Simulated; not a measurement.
An ordered 8-atom cell of Ga₄SbN₃ on the wurtzite lattice (P3m1) (no longer in that coordination), relaxed with r2SCAN. Space group P3m1 (No. 156), trigonal; a = 3.167 Å, c = 14.400 Å in the conventional setting, 15.63 Å³ an atom. N is surrounded by 4 Ga at 1.95 Å; N is surrounded by 4 Ga at 1.94–1.99 Å; N is surrounded by 4 Ga at 1.94–1.95 Å; Sb is surrounded by 1 Ga at 2.71 Å and 6 Sb at 3.17 Å; Ga is surrounded by 4 N at 1.94–1.95 Å; Ga is surrounded by 1 N at 1.99 Å; Ga is surrounded by 3 N at 1.95 Å and 1 Sb at 2.71 Å.

```
N Sb Ga
1.0
     3.16686    0.00000    0.00000
    -1.58343    2.74258    0.00000
     0.00000    0.00000   14.39961
N Sb Ga
3 1 4
Direct
  0.66667 0.33333 0.93242
  0.66667 0.33333 0.57218
  0.33333 0.66667 0.75217
  0.33333 0.66667 0.16712
  0.66667 0.33333 0.79684
  0.66667 0.33333 0.43380
  0.33333 0.66667 0.61648
  0.33333 0.66667 0.97898
```

The questions ask for values computed with an electronic-structure code on this geometry. These are computed values for a non-magnetic cell that may be hypothetical; none is a measurement.

**Question.** What gap does PBE give, and where are the band edges?

**Answer.** With PBE the bands overlap by 3.08 eV (counted from 1, band 41 peaks at K–Γ (0.70 of the way from K) and band 42 bottoms out at H–A (0.25 of the way from H)): no gap.

**Question.** Estimate the gap with PBE+SOC on 12×12×2.

**Answer.** With PBE+SOC the bands overlap by 3.02 eV (counted from 1, band 82 peaks at K–Γ (0.70 of the way from K) and band 83 bottoms out at H–A (0.25 of the way from H)): no gap.

**Question.** Estimate the gap with r2SCAN on 12×12×2.

**Answer.** With r2SCAN the bands overlap by 3.36 eV (counted from 1, band 41 peaks at K–Γ (0.70 of the way from K) and band 42 bottoms out at H–A (0.25 of the way from H)): no gap.

**Question.** What do these levels agree on?

**Answer.** No level opens a gap, but no hybrid is among them, and semilocal functionals can close a real gap.

Only the levels marked +SOC include spin-orbit coupling.

Overlapping bands make a metal at that level, for which these meshes are coarse; small forces, stresses and energy differences are uncertain.

Where an edge lies off the special points, it is a point of the mesh or the k point where a search put PBE's edge or least direct gap, reused for the other functionals, whose own edges may lie a little apart; PBE's own value is read along its path and can be a few hundredths of an eV high.

Timing: 5 timed runs behind this (inputs of 8 atoms) needed 19 s to 3.3 min of wall time each (median 38 s), on 2 threads of AMD EPYC 7R13 (Zen 3), plus one NVIDIA H100 GPU for one of the runs. Among them: PBE band structure, 19 s on 2 threads; r2SCAN single point, 26 s on 2 threads; r2SCAN relaxation, 1.7 min on 2 threads; PBE relaxation, 3.3 min on 2 threads. Launch command of the longest: `dft run input.yaml --threads 2 --pin off --max-ram 29491MiB --backend cpu --events-out ev --progress --plain --runs-dir out`. The times give a sense of scale, and aren't a controlled comparison. The hosts were shared, so the times are rough. The program was a development build.
